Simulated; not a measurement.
Level: PBE, with U_eff = 4.39 eV on Fe d (all-electron-ortho-atomic projectors), collinear spin; 420 eV; 6×6×6 Γ-centred mesh; fermi-dirac occupations (width 0.021 eV); the program, fixed geometry.

Computed maps in the lattice plane spanned by b (left to right, 3.95 Å, 12 points from zero) and c (bottom to top, 3.95 Å, 12 points from zero), 90° apart, at height 0.000 along a. The fields are smooth PAW ones with compensation charges, not the true ones near nuclei.

Valence density. Digits on a logarithmic scale: 0 up to 0.03 e/Å³, each further digit a factor of 1.6, 9 from 1.3 e/Å³ up:
```
999689998699
996568986569
765445654456
986433333468
998532223589
999632223699
998532223589
986433333468
765445654456
996568986569
999689998699
999799999799
```

Spin density. Ten even steps from '0' (0.00 e/Å³) to '9' (11.40 e/Å³):
```
420000000002
000000000000
000000000000
000000000000
000000000000
000000000000
000000000000
000000000000
000000000000
000000000000
420000000002
940000000004
```

Q: The cell is FeBiO3. Which atoms lie within 0.2 Å of this plane, and where (fractions of b and c)?

A: Fe at (0.00, 0.00), O at (0.50, 0.00), O at (0.00, 0.50). The whole cell:
```
Fe O Bi
1.0
     3.95307    0.00000    0.00000
     0.00000    3.95307    0.00000
     0.00000    0.00000    3.95307
Fe O Bi
1 3 1
Direct
  0.00000 0.00000 0.00000
  0.50000 0.00000 0.00000
  0.00000 0.50000 0.00000
  0.00000 0.00000 0.50000
  0.50000 0.50000 0.50000
```

Magnetic state (reached from a saved solution, and it need not be the lowest): Fe1 up.

Origin: a known structure type with other elements, at an estimated volume, so it need not be a known compound.

Cost: the run behind this (5 atoms in its input) took 42 s of wall time on one thread (processor not recorded). The program was a development build.
